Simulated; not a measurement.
# MgF2: the cost of one run

Method: DFT PBE, scalar-relativistic.

## (1) The starting structure

It takes space group P4_2/mnm (No. 136, tetragonal). The conventional cell has a = 4.621 Å, b = 4.621 Å, c = 3.016 Å, α = 90.00°, β = 90.00°, γ = 90.00°. Mg (site symmetry mmm) has 6 F at 1.98 Å as nearest neighbours. Around F (site symmetry m2m) lie 3 Mg at 1.98 Å.

As a file:

```cif
data_structure
_symmetry_space_group_name_H-M 'P 1'
_symmetry_Int_Tables_number 1
_cell_length_a 4.6213
_cell_length_b 4.6213
_cell_length_c 3.0159
_cell_angle_alpha 90.000
_cell_angle_beta 90.000
_cell_angle_gamma 90.000
_cell_volume 64.41
loop_
_atom_site_label
_atom_site_type_symbol
_atom_site_fract_x
_atom_site_fract_y
_atom_site_fract_z
_atom_site_occupancy
Mg1 Mg 0.00000 0.00000 0.00000 1
Mg2 Mg 0.50000 0.50000 0.50000 1
F1 F 0.30280 0.30280 0.00000 1
F2 F 0.19720 0.80280 0.50000 1
F3 F 0.69720 0.69720 0.00000 1
F4 F 0.80280 0.19720 0.50000 1
```

Atoms are numbered in the order of the input: Mg1, Mg2, F3, F4, F5, F6.

## (2) After the deformation

Space group P4_2/mnm before, P4_2/mnm after.

## (3) All-electron LAPW

File input.yaml:

```yaml
crystal:
  lattice:
    - [4.528874, 0.0, 0.0]
    - [0.0, 4.528874, 0.0]
    - [0.0, 0.0, 3.0159]
  atoms:
    - { symbol: Mg, position: [0.0, 0.0, 0.0] }
    - { symbol: Mg, position: [0.5, 0.5, 0.5] }
    - { symbol: F, position: [0.3028, 0.3028, 0.0] }
    - { symbol: F, position: [0.1972, 0.8028, 0.5] }
    - { symbol: F, position: [0.6972, 0.6972, 0.0] }
    - { symbol: F, position: [0.8028, 0.1972, 0.5] }
kpoints:
  mp_grid: { grid: [5, 5, 7] }
  band_path:
    path:
      - [0.0, 0.0, 0.0]
      - [0.0, 0.5, 0.0]
      - [0.5, 0.5, 0.0]
      - [0.0, 0.0, 0.0]
      - [0.0, 0.0, 0.5]
      - [0.0, 0.5, 0.5]
      - [0.5, 0.5, 0.5]
      - [0.0, 0.0, 0.5]
      - [0.0, 0.5, 0.0]
    npoints: 5
scf:
  occupations: { method: fermi_dirac, width: 0.02 }
hamiltonian:
  xc: pbe
  pseudopotentials: { kind: all_electron, lapw: { basis_error: 0.001 } }
output:
  forces: true
  stress: true
  eigenvalues: true
```

Launch:

```
$ dft run input.yaml --threads 2 --pin off --max-ram 6144MiB --backend cpu --events-out ev --progress --plain --runs-dir out
```

What time and memory should one allow on 2 threads of Intel Xeon 6975P-C (Granite Rapids), shared host?

About 8.4 s, with a peak of 0.46 GiB.
